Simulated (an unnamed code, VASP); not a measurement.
One calculation of Fe, two programs

```
Fe
1.0
    -1.22571    1.22571    3.62528
     1.22571   -1.22571    3.62528
     1.22571    1.22571   -3.62528
Fe
2
Direct
  0.85177 0.85177 0.00000
  0.14823 0.14823 0.00000
```

Alike in both runs: functional PBEsol; k mesh 10 × 10 × 10; occupations gaussian, width 0.1 eV; no spin polarisation.

The unnamed code relaxed the structure, and its values are those at the end. VASP's run is a single point on that final structure, the one shown.

```csv
,VASP,unnamed code
version,VASP 6.6.1,unnamed code
potentials or method,"VASP PAW PBE potentials, release 64 (Fe)","scalar-relativistic, plane waves, PAW"
plane-wave cutoff (eV),520,420
valence electrons in the cell,16,32
```

|  | VASP | unnamed code | unnamed code less VASP |
| --- | --- | --- | --- |
| gap on the k mesh at the Fermi level (eV) | none | none | - |
| pressure (GPa) | -0.7 | -0.1 | +0.64 |
| rms of the force components (eV/Å) | 0.016 | 0.012 | -0.0046 |

A gap of «none» marks a metal or a gap that the smearing closes. The two sets of potentials don't hold the same shells in valence.

Caveats: the k mesh is coarse (spacing up to 0.36 Å⁻¹), so the values aren't converged; the PAW data sets were made with another functional, which shifts forces and pressure a little (VASP); the run has no spin polarisation. Spin polarisation is off, so any magnetic state and its effect on volume and gap are missing.
